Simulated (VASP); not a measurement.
# BaO in VASP: work function with PBE+D3(BJ)

Aim: the work function of BaO with PBE+D3(BJ).

Everything below comes from runs of VASP 6.6.1. Logs are shortened: lines on timing, memory, paths and dates and some standing lists are left out, and cuts for length are marked.

## 1. Starting point

The cell holds a slab with vacuum, 16 atoms: a = 3.938 Å, b = 5.569 Å, c = 27.783 Å, α = 90.00°, β = 90.00°, γ = 90.00°.

The cell was built by a generator and needn't be a form met in nature.

## 2. Work function, PBE+D3(BJ)

INCAR

```
PREC = Accurate
ENCUT = 520
EDIFF = 1E-7
ISMEAR = 0
SIGMA = 0.03
LREAL = F
LASPH = T
NELM = 100
ALGO = Fast
ISIF = 2
LWAVE = F
LCHARG = T
LDIPOL = T
IDIPOL = 3
DIPOL = 0.5 0.5 0.500
GGA = PE
IVDW = 12
LVHAR = T
LVACPOTAV = T
KPAR = 4
```

KPOINTS

```
Automatic mesh
0
Gamma
  7 5 1
```

POSCAR

```
BaO                                     
1.0
    3.9379907700      0.0000000000      0.0000000000
    0.0000000000      5.5691600000      0.0000000000
    0.0000000000      0.0000000000     27.7829647700
  Ba              O             
     8     8
Direct
     0.0000000000000000    0.0000000000000000    0.2520766847727045
     0.5000000000000000    0.5000000000000000    0.3199893611482387
     0.0000000000000000    0.0000000000000000    0.3935451213382276
     0.5000000000000000    0.5000000000000000    0.4644495405060405
     0.0000000000000000    0.0000000000000000    0.5355504594939525
     0.5000000000000000    0.5000000000000000    0.6064548786617726
     0.0000000000000000    0.0000000000000000    0.6800106388517612
     0.5000000000000000    0.5000000000000000    0.7479233152272954
     0.0000000000000000    0.5000000000000000    0.2622506323135714
     0.5000000000000000    0.0000000000000000    0.3111968394140921
     0.0000000000000000    0.5000000000000000    0.4006725956577609
     0.5000000000000000    0.0000000000000000    0.4578073643020147
     0.0000000000000000    0.5000000000000000    0.5421926356979782
     0.5000000000000000    0.0000000000000000    0.5993274043422393
     0.0000000000000000    0.5000000000000000    0.6888031605859081
     0.5000000000000000    0.0000000000000000    0.7377493676864282
```

Potentials or basis: VASP PAW PBE potentials, release 64 (Ba_sv, O).

Started as:

```bash
$ cat potpaw_PBE.64/Ba_sv/POTCAR potpaw_PBE.64/O/POTCAR > POTCAR
$ mpirun -np 4 vasp_std > vasp.out
```

OUTCAR:

```text
PREC = Accurate
   ENCUT = 520
   EDIFF = 1E-7
   ISMEAR = 0
   LREAL = F
   LASPH = T
   NELM = 100
   ISIF = 2
   GGA = PE
   IVDW = 12
 IVDW          = 12

 ion  position               nearest neighbor table
   1  0.000  0.000  0.252-  10 2.56  10 2.56   9 2.80   9 2.80   2 3.90   2 3.90   2 3.90   2 3.90
                             3 3.93
   2  0.500  0.500  0.320-   9 2.54   9 2.54  10 2.80  10 2.80  11 2.98  11 2.98   1 3.90   1 3.90
                             1 3.90   1 3.90   3 3.98   3 3.98   3 3.98   3 3.98   4 4.01
   3  0.000  0.000  0.394-  12 2.66  12 2.66  11 2.79  11 2.79  10 3.02  10 3.02   1 3.93   4 3.94
                             4 3.94   4 3.94   4 3.94   5 3.95   2 3.98   2 3.98   2 3.98   2 3.98
   4  0.500  0.500  0.464-  11 2.65  11 2.65  12 2.79  12 2.79  13 2.92  13 2.92   3 3.94   3 3.94
                             3 3.94   3 3.94   5 3.94   5 3.94   5 3.94   5 3.94   6 3.95   2 4.01
   5  0.000  0.000  0.536-  14 2.65  14 2.65  13 2.79  13 2.79  12 2.92  12 2.92   6 3.94   6 3.94
                             6 3.94   6 3.94   4 3.94   4 3.94   4 3.94   4 3.94   3 3.95   7 4.01
   6  0.500  0.500  0.606-  13 2.66  13 2.66  14 2.79  14 2.79  15 3.02  15 3.02   8 3.93   5 3.94
                             5 3.94   5 3.94   5 3.94   4 3.95   7 3.98   7 3.98   7 3.98   7 3.98
   7  0.000  0.000  0.680-  16 2.54  16 2.54  15 2.80  15 2.80  14 2.98  14 2.98   8 3.90   8 3.90
                             8 3.90   8 3.90   6 3.98   6 3.98   6 3.98   6 3.98   5 4.01
   8  0.500  0.500  0.748-  15 2.56  15 2.56  16 2.80  16 2.80   7 3.90   7 3.90   7 3.90   7 3.90
                             6 3.93
   9  0.000  0.500  0.262-   2 2.54   2 2.54   1 2.80   1 2.80
  10  0.500  0.000  0.311-   1 2.56   1 2.56   2 2.80   2 2.80   3 3.02   3 3.02
  11  0.000  0.500  0.401-   4 2.65   4 2.65   3 2.79   3 2.79   2 2.98   2 2.98
  12  0.500  0.000  0.458-   3 2.66   3 2.66   4 2.79   4 2.79   5 2.92   5 2.92
  13  0.000  0.500  0.542-   6 2.66   6 2.66   5 2.79   5 2.79   4 2.92   4 2.92
  14  0.500  0.000  0.599-   5 2.65   5 2.65   6 2.79   6 2.79   7 2.98   7 2.98
  15  0.000  0.500  0.689-   8 2.56   8 2.56   7 2.80   7 2.80   6 3.02   6 3.02
  16  0.500  0.000  0.738-   7 2.54   7 2.54   8 2.80   8 2.80

  LATTYP: Found a simple orthorhombic cell.
 ALAT       =     3.9379907700
 B/A-ratio  =     1.4142135737
 C/A-ratio  =     7.0551117036

  Lattice vectors:

 A1 = (   3.9379907700,   0.0000000000,   0.0000000000)
 A2 = (   0.0000000000,   5.5691600000,   0.0000000000)
 A3 = (   0.0000000000,   0.0000000000,  27.7829647700)

Analysis of symmetry for initial positions (statically):
=====================================================================
 Subroutine PRICEL returns:
 Original cell was already a primitive cell.

 Routine SETGRP: Setting up the symmetry group for a
 simple orthorhombic supercell.

 Subroutine GETGRP returns: Found  8 space group operations
 (whereof  4 operations were pure point group operations)
 out of a pool of  8 trial point group operations.

The static configuration has the point symmetry C_2v.
 The point group associated with its full space group is D_2h.

Analysis of symmetry for dynamics (positions and initial velocities):
=====================================================================
 Subroutine PRICEL returns:
 Original cell was already a primitive cell.

 Routine SETGRP: Setting up the symmetry group for a
 simple orthorhombic supercell.

 Subroutine GETGRP returns: Found  8 space group operations
 (whereof  4 operations were pure point group operations)
 out of a pool of  8 trial point group operations.

The dynamic configuration has the point symmetry C_2v.
 The point group associated with its full space group is D_2h.

 Subroutine INISYM returns: Found  8 space group operations
 (whereof  4 operations are pure point group operations),
 and found     1 'primitive' translations

----------------------------------------------------------------------------------------

                                     Primitive cell

  volume of cell :     609.3166

  direct lattice vectors                    reciprocal lattice vectors
     3.937990770  0.000000000  0.000000000     0.253936603  0.000000000  0.000000000
     0.000000000  5.569160000  0.000000000     0.000000000  0.179560293  0.000000000
     0.000000000  0.000000000 27.782964770     0.000000000  0.000000000  0.035993279

  length of vectors
     3.937990770  5.569160000 27.782964770     0.253936603  0.179560293  0.035993279

  position of ions in fractional coordinates (direct lattice)
     0.000000000  0.000000000  0.252076685
     0.500000000  0.500000000  0.319989361
     0.000000000  0.000000000  0.393545121
     0.500000000  0.500000000  0.464449541
     0.000000000  0.000000000  0.535550459
     0.500000000  0.500000000  0.606454879
[... 8 lines left out ...]
     0.000000000  0.500000000  0.688803161
     0.500000000  0.000000000  0.737749368

  ion indices of the primitive-cell ions
   primitive index   ion index
                 1           1
                 2           2
                 3           3
                 4           4
                 5           5
                 6           6
[... 8 lines left out ...]
                15          15
                16          16

----------------------------------------------------------------------------------------

 KPOINTS: Automatic mesh

Automatic generation of k-mesh.
 Grid dimensions read from file:
 generate k-points for:    7    5    1

 Generating k-lattice:

  Cartesian coordinates                     Fractional coordinates (reciprocal lattice)
     0.036276658  0.000000000  0.000000000     0.142857143  0.000000000  0.000000000
     0.000000000  0.035912059  0.000000000     0.000000000  0.200000000  0.000000000
     0.000000000  0.000000000  0.035993279     0.000000000  0.000000000  1.000000000

  Length of vectors
     0.036276658  0.035912059  0.035993279

  Shift w.r.t. Gamma in fractional coordinates (k-lattice)
     0.000000000  0.000000000  0.000000000

 Subroutine IBZKPT returns following result:
 ===========================================

 Found     12 irreducible k-points:

 Following reciprocal coordinates:
            Coordinates               Weight
  0.000000  0.000000  0.000000      1.000000
  0.142857  0.000000  0.000000      2.000000
  0.285714  0.000000  0.000000      2.000000
  0.428571  0.000000  0.000000      2.000000
  0.000000  0.200000  0.000000      2.000000
  0.142857  0.200000  0.000000      4.000000
  0.285714  0.200000  0.000000      4.000000
  0.428571  0.200000  0.000000      4.000000
  0.000000  0.400000  0.000000      2.000000
  0.142857  0.400000  0.000000      4.000000
  0.285714  0.400000  0.000000      4.000000
  0.428571  0.400000  0.000000      4.000000
   k-points           NKPTS =     12   k-points in BZ     NKDIM =     12   number of bands    NBANDS=     76
   number of dos      NEDOS =    301   number of ions     NIONS =     16
   total plane-waves  NPLWV = 264600
   dimension x,y,z NGX =    30 NGY =   42 NGZ =  210
   dimension x,y,z NGXF=    60 NGYF=   84 NGZF=  420
   ions per type =               8   8
   NGX,Y,Z   is equivalent  to a cutoff of  12.66, 12.54, 12.57 a.u.
   NGXF,Y,Z  is equivalent  to a cutoff of  25.33, 25.07, 25.13 a.u.
 SYSTEM =  unknown system
   PREC   = accura    normal or accurate (medium, high low for compatibility)
   ISTART =      0    job   : 0-new  1-cont  2-samecut
   ICHARG =      2    charge: 1-file 2-atom 10-const
   ISPIN  =      1    spin polarized calculation?
   LNONCOLLINEAR =      F non collinear calculations
   LSORBIT =      F    spin-orbit coupling
   LASPH  =      T    aspherical Exc in radial PAW
   ENCUT  =  520.0 eV  38.22 Ry    6.18 a.u.   7.32 10.35 51.66*2*pi/ulx,y,z
   NELM   =    100;   NELMIN=  2; NELMDL= -5     # of ELM steps
   EDIFF  = 0.1E-06   stopping-criterion for ELM
   LREAL  =      F    real-space projection
   EDIFFG = 0.1E-05   stopping-criterion for IOM
   NSW    =      0    number of steps for IOM
   IBRION =     -1    ionic relax: 0-MD 1-quasi-New 2-CG
   NFREE  =      0    steps in history (QN), initial steepest desc. (CG)
   ISIF   =      2    stress and relaxation
   ISYM   =      2    0-nonsym 1-usesym 2-fastsym
   POTIM  = 0.5000    time-step for ionic-motion
   TEBEG  =    0.0;   TEEND  =   0.0 temperature during run
   PSTRESS=    0.0 pullay stress
   NELECT =     128.0000    total number of electrons
   NUPDOWN=      -1.0000    fix difference up-down
   EMIN   =  10.00;   EMAX   =-10.00  energy-range for DOS
   EFERMI =   0.00;   METHOD = LEGACY
   ISMEAR =     0;   SIGMA  =   0.03  broadening in eV -4-tet -1-fermi 0-gaus
   EFERMI_NEDOS =   21; number of points for ismear=-14 and -15
   IALGO  =     68    algorithm
   IMIX   =      4    mixing-type and parameters
     AMIX     =   0.40;   BMIX     =  1.00
     AMIX_MAG =   1.60;   BMIX_MAG =  1.00
  volume/ion in A,a.u.               =      38.08       256.99
  Fermi-wavevector in a.u.,A,eV,Ry     =   0.973189  1.839060 12.886033  0.947097
  Thomas-Fermi vector in A             =   2.103548
   LORBIT       =      0    0 simple, 1 ext, 2 COOP (PROOUT), +10 PAW based schemes
   GGA     = PE    functional components
   LHFCALC =     F    Hartree Fock is set to
   AEXX    =    0.0000 exact exchange contribution
   IVDW    =    12    specifies the selected vdW correction
   LEPSILON=     F    determine dielectric tensor
   LRPA    =     F    only Hartree local field effects (RPA)
 non-spin polarized calculation
 RMM-DIIS sequential band-by-band and
 Gauss-broadening in eV      SIGMA  =   0.03
  energy-cutoff  :      520.00
  volume of cell :      609.32
 maximum number of plane-waves:     16463
 NGX is ok and might be reduce to    30
   NGX = 15   NGY = 21   NGZ =103

 number of electron     127.9999981 magnetization

 dipolmoment           0.000000      0.000000      0.000000 electrons x Angstroem

 Free energy of the ion-electron system (eV)
  ---------------------------------------------------
  ext. energy  EPLUGINS =         0.00000000
  ---------------------------------------------------
  free energy    TOTEN  =       -92.54641543 eV

  energy without entropy =      -92.54641543  energy(sigma->0) =      -92.54641543

 E-fermi :   0.1070     XC(G=0):  -5.9289

 val. band max:       -0.0587823979   @ k =   0.4286   0.0000   0.0000
 cond. band min:       1.5140967492   @ k =   0.0000   0.0000   0.0000
 fundamental gap:      1.5728791471
 Fermi energy:         0.1069995738

 k-point     1 :       0.0000    0.0000    0.0000
  band No.  band energies     occupation
      1     -26.8045      2.00000
      2     -26.8045      2.00000
      3     -26.3001      2.00000
      4     -26.2717      2.00000
      5     -26.0049      2.00000
      6     -25.8886      2.00000
[... 68 lines left out ...]
     75       4.5405      0.00000
     76       4.8370      0.00000

 k-point     2 :       0.1429    0.0000    0.0000
  band No.  band energies     occupation
      1     -26.7880      2.00000
      2     -26.7880      2.00000
      3     -26.2788      2.00000
      4     -26.2544      2.00000
      5     -25.9896      2.00000
      6     -25.8827      2.00000
[... 782 lines left out ...]
 k-point    12 :       0.4286    0.4000    0.0000
  band No.  band energies     occupation
      1     -26.7167      2.00000
      2     -26.7167      2.00000
      3     -26.1807      2.00000
      4     -26.1794      2.00000
      5     -25.8953      2.00000
      6     -25.8863      2.00000
[... 68 lines left out ...]
     75       5.2039      0.00000
     76       5.5919      0.00000

------------------------ aborting loop because EDIFF is reached ----------------------------------------

 Edisp (eV)   -2.92223

 E8    (eV) :    -1.5298

  FORCE on cell =-STRESS in cart. coord.  units (eV):
  Direction    XX          YY          ZZ          XY          YZ          ZX
  --------------------------------------------------------------------------------------
  -------------------------------------------------------------------------------------
  Total       3.70057    -7.21221     0.03075     0.00000     0.00000     0.00000
  in kB       9.73052   -18.96426     0.08087     0.00000     0.00000     0.00000
  external pressure =       -3.05 kB  Pullay stress =        0.00 kB

 VOLUME and BASIS-vectors are now :
 -----------------------------------------------------------------------------
  energy-cutoff  :      520.00
  volume of cell :      609.32
      direct lattice vectors                 reciprocal lattice vectors
     3.937990770  0.000000000  0.000000000     0.253936603  0.000000000  0.000000000
     0.000000000  5.569160000  0.000000000     0.000000000  0.179560293  0.000000000
     0.000000000  0.000000000 27.782964770     0.000000000  0.000000000  0.035993279

 POSITION                                       TOTAL-FORCE (eV/Angst)
 -----------------------------------------------------------------------------------
      0.00000      0.00000      7.00344         0.000000      0.000000     -0.005001
      1.96900      2.78458      8.89025         0.000000      0.000000     -0.004052
      0.00000      0.00000     10.93385         0.000000      0.000000      0.002515
      1.96900      2.78458     12.90379         0.000000      0.000000      0.002445
      0.00000      0.00000     14.87918         0.000000      0.000000     -0.002445
      1.96900      2.78458     16.84911         0.000000      0.000000     -0.002515
[... 8 lines left out ...]
      0.00000      2.78458     19.13699         0.000000      0.000000      0.009128
      1.96900      0.00000     20.49686         0.000000      0.000000      0.004351
 -----------------------------------------------------------------------------------
    total drift:                                0.000000      0.000000      0.000000

  FREE ENERGIE OF THE ION-ELECTRON SYSTEM (eV)
  ---------------------------------------------------
  free  energy   TOTEN  =       -95.4686475641 eV

  energy  without entropy=      -95.4686475641  energy(sigma->0) =      -95.46864756

 vacuum level on the upper side and lower side of the slab         2.637         2.637
```

It took 5 min on 4 MPI ranks of AMD EPYC 9R45 (Zen 5), shared host; peak memory 0.84 GiB.

Results:

```yaml
Free_energy: -95.4686 eV
Largest_force: 0.009 eV/Å
Band_gap_on_the_k_mesh: 1.57 eV, indirect (least direct gap 1.71 eV)
Dispersion_energy_per_atom: -0.183 eV
Ionisation_potential_of_the_upper_face: 2.70 eV
```

Forces on the atoms (eV/Å):
```
Ba   0.000  0.000 -0.005
Ba   0.000  0.000 -0.004
Ba   0.000  0.000  0.003
Ba   0.000  0.000  0.002
Ba   0.000  0.000 -0.002
Ba   0.000  0.000 -0.003
Ba   0.000  0.000  0.004
Ba   0.000  0.000  0.005
O    0.000  0.000 -0.004
O    0.000  0.000 -0.009
O    0.000  0.000 -0.002
O    0.000  0.000 -0.004
O    0.000  0.000  0.004
O    0.000  0.000  0.002
O    0.000  0.000  0.009
O    0.000  0.000  0.004
```

Caveat: spin-orbit coupling is left out, which moves the levels of the heavy elements. As with any semilocal functional, this PBE gap is likely too small.
